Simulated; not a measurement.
**Two states of CrN**

```
CELL_PARAMETERS angstrom
0.00000 4.15204 4.15204
2.07602 0.00000 2.07602
2.07602 2.07602 0.00000
ATOMIC_POSITIONS crystal
Cr 0.00000 0.00000 0.00000
Cr 0.50000 0.00000 0.00000
N 0.25000 0.50000 0.50000
N 0.75000 0.50000 0.50000
```

Level: r2SCAN; 500 eV; 4×8×8 Γ-centred mesh; fermi-dirac occupations (width 0.1 eV); the program, fixed geometry.

State A: Cr1 up, Cr2 up (collinear spin). State B: Cr1 up, Cr2 down (collinear spin).

Q: Which state is lower, and how do they differ?

A: State B is lower by 107.5 meV an atom at zero smearing; in free energy at this smearing B lies -101.8 meV an atom from A.

| state | free energy (meV/atom) | largest moment in a small sphere (μB) | net moment (μB/cell) | gap on mesh (eV) | pressure (GPa) | largest force (eV/Å) |
| --- | --- | --- | --- | --- | --- | --- |
| A | 101.8 | 2.45 | 5.79 | metal | 5.5 | 0.00 |
| B | 0.0 | 2.38 | 0.00 | 0.30 | 0.6 | 0.00 |

Origin: a known structure type with other elements, at an estimated volume, so it need not be a known compound. Caveats: semilocal functionals often miss the gap of such magnets; the k mesh is coarse if the cell is a metal.

Time and hardware: of two timed runs behind this (inputs of 4 atoms), the shorter took 59 s of wall time and the longer 75 s, on one thread (processor not recorded). The program was a development build.
